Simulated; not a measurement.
Property card for Al$_{3}$Cu$_{2}$

Method: DFT PBE, scalar-relativistic, plane waves, PAW.

Plane waves to 420 eV, a k mesh through Γ of 12×12×6 on the computed 5-atom cell and Gaussian smearing (0.10 eV); no spin polarisation.

The structure is relaxed at this level of theory with its symmetry kept, and needn't be the ground state of this composition.

Space group P4/mmm (No. 123), tetragonal, a = 3.256 Å, c = 7.711 Å. Around Al on a site of symmetry 4mm lie 1 Cu at 2.46 Å, 4 Cu at 2.69 Å and 1 Al at 2.80 Å; around Al on a site of symmetry 4/mmm lie 4 Cu at 2.30 Å; Cu on its first site is surrounded by 4 Al at 2.30 Å and 2 Al at 2.46 Å; around Cu on its second site lie 8 Al at 2.69 Å.

| Item | Value |
| --- | --- |
| Volume per atom | 16.35 Å³ |
| Formation energy from the elements' standard states (uncorrected) | +0.127 eV/atom |
| Kohn–Sham band gap | none (metal) |
| Density of states at the Fermi level | 1.7 states/eV per cell |
| Orbital (Löwdin) character within 0.5 eV of the Fermi level | Al 3p 56 %, Al 3s 21 %, Cu 3d 8 %, Cu 4s 8 %, unprojected 7 % |
| Bader charge by site (e) | Al (2 in the cell) 0.86, Al (1 in the cell) 1.57, Cu (1 in the cell) -2.22, Cu (1 in the cell) -1.07 |

Another cell of Al3Cu2 relaxed alike, in P-3m1, lies 289 meV/atom lower, so this cell isn't the stable form at this level.

The cell was found from a structure generator's guess, not taken from experiment. Löwdin shares on free-atom orbitals overweight diffuse shells.

Wall-clock times with 5 atoms in the input, where recorded: PBE cell relaxation (2 runs), 68 to 71 s each; PBE single point, 81 s. They ran on one thread of Arm Neoverse V2. Launch command: `dft run input.yaml --threads 1 --pin off --max-ram 2560MiB --backend cpu --events-out ev --progress --plain --runs-dir out`. This isn't a like-for-like benchmark. The hosts were shared, so the times are rough. The program was a development build.
